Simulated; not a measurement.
DySb: a bulk modulus from differences

The cell was reached from a generator's guess, though it ends in a space group that the Crystallography Open Database lists for this formula.

Method: DFT PBE, scalar-relativistic, plane waves, PAW, and for the lanthanide a 4f-in-core norm-conserving potential. Plane waves to 630 eV, a 16×16×16 mesh through Γ for the 2-atom cell and 0.10 eV Gaussian smearing; no spin polarisation.

```
CELL_PARAMETERS angstrom
0.00000 3.09415 3.09415
3.09415 0.00000 3.09415
3.09415 3.09415 0.00000
ATOMIC_POSITIONS crystal
Dy 0.00000 0.00000 0.00000
Sb 0.50000 0.50000 0.50000
```

The cell was set to several volumes, with shape and atoms relaxed at each where symmetry leaves them free. Pressure is positive in compression, and energies count from the lowest row. No row has a gap on its mesh.

```csv
row,V (Å³/atom),P (GPa),ΔE (meV/atom)
1,26.068,10.13,101.1
2,26.957,?,?
3,27.845,4.30,22.7
4,28.734,1.99,5.4
5,29.623,0.00,0.0
6,30.511,-1.71,4.8
7,31.400,-3.18,18.5
8,32.585,-4.82,48.2
```

**Question.** Find B = −V·ΔP/ΔV from rows 4 and 6 and from rows 1 and 3, and from the two its slope B′ and its value B0 at zero pressure.

**Answer.** Rows 4 and 6 give −(28.734 + 30.511)/2 × (-1.71 − (1.99))/(30.511 − 28.734) = 61.7 GPa at a mean pressure of 0.14 GPa. Rows 1 and 3 give −(26.068 + 27.845)/2 × (4.30 − (10.13))/(27.845 − 26.068) = 88.4 GPa at a mean pressure of 7.21 GPa. So B′ = (88.4 − 61.7)/(7.21 − (0.14)) = 3.78 and B0 = 61.7 − 3.78 × (0.14) = 61.2 GPa. A third-order Birch–Murnaghan fit to all the energies gives B0 = 61.3 GPa and B′ = 4.0.

**Question.** Estimate the pressure and energy of row 2.

**Answer.** From row 5, V0 = 29.623 × (1 + (0.00)/61.2) = 29.623 Å³/atom. Murnaghan's form P = (B0/B′)·[(V0/V)^B′ − 1] gives (61.2/3.78) × [(29.623/26.957)^3.78 − 1] = 6.93 GPa; the computed pressure is 7.00 GPa, so the estimate is off by -0.07 GPa. The work of compression from row 3, with the mean of the two pressures, gives ΔE = 22.7 + (6.93 + 4.30)/2 × (27.845 − 26.957)/160.2 × 1000 = 53.8 meV/atom (1 eV/Å³ = 160.2 GPa); the computed value is 53.9 meV/atom.

Spin–orbit coupling, which can matter for Sb, is left out. All volumes keep the k mesh of the relaxed cell. A later test with randomly moved atoms came back to the same energy, though modes that don't fit the test's cell weren't probed.

The lanthanide is trivalent by construction, without f bands, f moments or other valences.

Wall time of the runs with 2 atoms in the input, where recorded: PBE single point (7 runs), 14 to 19 s each; PBE cell relaxation, 63 s. They ran on one thread of Arm Neoverse V1. Launch command: `dft run input.yaml --threads 1 --pin off --max-ram 2560MiB --backend cpu --events-out ev --progress --plain --runs-dir out`. The times give a sense of scale, and aren't a controlled comparison. The hosts were shared, and the program was a development build.
